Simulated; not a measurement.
The elements of this relaxed trial crystal are hidden behind letters.

```
lattice vectors (Å)
   1.8414    1.0631    5.4032
  -1.8414    1.0631    5.4032
   0.0000   -2.1262    5.4032
fractional positions
X 0.6544 0.6544 0.6544
X 0.3622 0.3622 0.3622
X 0.1324 0.1324 0.1324
Z 0.8954 0.8954 0.8954
Q 0.0136 0.0136 0.0136
```

Theory: DFT PBE, scalar-relativistic, plane waves, PAW. Plane waves to 420 eV, a 12×12×12 mesh through Γ for the 5-atom cell and 0.10 eV Gaussian smearing; no spin polarisation.

```
Space group                                 : R3m (No. 160)
Conventional cell                           : a = 3.683 Å, c = 16.209 Å
Volume per atom                             : 12.69 Å³
Density                                     : 2.81 g/cm³
Energy over the elements                    : −0.32 eV/atom
Gap on the 12×12×12 mesh of the 5-atom cell : 0 eV (a metal)
```

Energies are uncorrected and count from the elements' standard states at the same level.

**Question.** X is an s-block element of period 2, Z is a p-block element of period 4 and Q is a p-block element of period 2. Which elements are they?

**Answer.** X = Li, Z = Ge, Q = N, so the formula is Li3GeN. Density times volume gives a mean mass of 2.81 × 12.69/1.6605 = 21.5 u per atom, and this set has 21.5 u. Li on its first site is surrounded by 3 N at 2.17 Å, 3 Li at 2.23 Å and 3 Ge at 2.60 Å; Ge has 1 N at 1.92 Å and 6 Li at 2.60–2.64 Å; N is surrounded by 1 Ge at 1.92 Å, 1 Li at 1.93 Å and 6 Li at 2.14–2.17 Å; 2 more sites not described. Other sets within the hints have nearly the same mass, so mass alone doesn't settle it; this one was computed.

A later test with randomly moved atoms led to a structure 17 meV/atom lower, so this end is a saddle point or a shallow minimum. Another cell of the same search, in Cm, lies 17 meV/atom lower, so this cell isn't the stable form at this level.

Timing: 3 of the runs behind this (PBE cell relaxation; inputs of 5 to 10 atoms) took 13 s to 6.8 min of wall time each, on one thread of Intel Xeon 6975P-C (Granite Rapids). Launch command: `dft run input.yaml --threads 1 --pin off --max-ram 2560MiB --backend cpu --events-out ev --progress --plain --runs-dir out`. The hosts were shared, and the program was a development build.
